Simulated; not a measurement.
**What DFT gives for GeCl$_{2}$**

```
Ge Cl
1.0
     1.81035    3.21158   -0.01443
    -1.80101    3.20618   -0.00802
    -0.01037   -0.02099    5.96299
Ge Cl
1 2
Direct
  0.00912 0.07087 0.02816
  0.32186 0.30141 0.23873
  0.36445 0.37181 0.75767
```

Level: PBE, no spin polarisation; 420 eV; 6×6×3 (shifted by 0, 0.5, 0.5 steps) mesh; fermi-dirac occupations (width 0.1 eV); the program, fixed geometry.

(1) Which atom feels the largest force, and which way?

(2) Is it stable against the elements?

(3) Describe some of the short contacts.

(4) What is the band gap?

(5) Is the cell too large or too small?

(6) Give the Bader charges.

(7) What is the character of the valence top and the conduction bottom?

Origin: a cell with some sites substituted, so it need not be a known compound. Caveats: an odd or shifted mesh can miss the band edges, so this level's true gap may be smaller; atoms or cell far from equilibrium.

Answers

(1) The largest is on Cl2: 3.97 eV/Å, components (-0.08, 1.78, 3.54). It makes 152° with the line to a nearest neighbour, Ge1 at 2.15 Å, pointing away from it.

(2) -0.30 eV an atom against the elements' usual phases (free molecules for gases, crystals otherwise, with no correction for O₂ or N₂), so it is bound against them; other compounds may still compete. Relaxing would lower it.

(3) Ge–Cl at 2.15 Å: least valence density 0.71 e/Å³ and ELF 0.43 there. Cl–Cl at 2.89 Å: least valence density 0.20 e/Å³ and ELF 0.10 there, a closed-shell (ionic or weak) contact. Both are smooth PAW fields, read partly inside the augmentation spheres.

(4) The gap on the k mesh is 1.96 eV; the mesh may miss the band edges, so the true gap of this level can be smaller.

(5) The pressure is 15.5 GPa (compression positive), so with the atoms held at these fractions the cell would first expand; the forces are large, so a full relaxation may end otherwise. The principal stresses 9.7, 11.5, 25.3 GPa differ, so its shape would change too.

(6) Bader charges in e: Ge +1.13, Cl -0.57. In the mean Ge gives up most and Cl takes most.

(7) Within 0.7 eV of the edges, the states project mainly on Cl p (63 %) and Ge s (31 %) below the gap and on Ge p (62 %) and Cl p (25 %) above it.

Run time: the run behind this (3 atoms in its input) needed 15 s of wall time on 2 threads (processor not recorded). The program was a development build.
